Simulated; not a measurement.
These are results of DFT PBE, scalar-relativistic, plane waves, PAW, and for the lanthanide a 4f-in-core norm-conserving potential, not measurements. All cells share a 690 eV cutoff and Γ-centred k meshes spaced about 0.3 Å⁻¹ or finer (0.25 for metals, 2π included). No spin polarisation in the final relaxations.

These are static total energies at zero pressure. All come from trial cells, and lower structures may exist.

Question: Order these relaxed structures of Tm₂MgC₂ by energy, lowest first, with the energy over the lowest of them.
1. Space group P-3m1 (No. 164), trigonal, a = 4.161 Å, c = 5.217 Å. Tm has 3 C at 2.42 Å, 2 C at 2.57–2.65 Å and 3 Mg at 2.82 Å; Mg has 6 C at 2.67 Å and 6 Tm at 2.82 Å; around C lie 3 Tm at 2.42 Å, 2 Tm at 2.57–2.65 Å and 3 Mg at 2.67 Å.
2. Space group I4/mmm (No. 139), tetragonal, a = 3.526 Å, c = 13.746 Å. Around Tm lie 5 C at 2.42–2.50 Å, 4 Mg at 3.38 Å and 8 Tm at 3.40–3.53 Å; Mg has 2 C at 2.17 Å and 8 Tm at 3.38 Å; C has 1 Mg at 2.17 Å and 5 Tm at 2.42–2.50 Å.
3. Space group Immm (No. 71), orthorhombic, a = 3.346 Å, b = 5.101 Å, c = 9.809 Å. Around Tm lie 4 C at 2.50 Å, 2 Mg at 3.07 Å, 7 Tm at 3.35–3.43 Å and 2 Mg at 3.60 Å; around Mg lie 4 C at 2.49 Å, 4 Tm at 3.07 Å, 2 Mg at 3.35 Å and 4 Tm at 3.60 Å; around C lie 1 C at 1.42 Å, 2 Mg at 2.49 Å and 4 Tm at 2.50 Å.

Answer: 2 (0 meV/atom), 1 (133 meV/atom), 3 (189 meV/atom). Forms: 2 I4/mmm; 1 P-3m1; 3 Immm. Counting C atoms around Mg and Tm (those within 1.25 times the shortest such distance or 1.15 times the sum of covalent radii, 1.27 where that leaves under three; the shortest distance is added where it exceeds 1.18 times the sum of covalent radii): cell 2 has Tm 5, Mg 2; cell 1 has Tm 5, Mg 6 from 2.7 Å; cell 3 has Tm 4, Mg 4. Cell 3 holds C–C pairs (shortest 1.42 Å) (bonds between like non-metal atoms; other contacts aren't counted).

With atoms moved at random, I4/mmm came back. Without a clear test, and held by symmetry: P-3m1 and Immm. Some types were kept out of the candidates beforehand, so the set may lack a known form.

The lanthanide is trivalent by construction, without f bands, f moments or other valences.

Cost: 6 of the runs behind this (PBE cell relaxation; inputs of 5 atoms) took 63 s to 14 min of wall time each (median 2.8 min), on one thread of Intel Xeon at 2.5 GHz (Skylake/Cascade Lake). Launch command: `dft run input.yaml --threads 1 --pin off --max-ram 2816MiB --backend cpu --events-out ev --progress --plain --runs-dir out`. The hosts were shared, and the program was a development build.
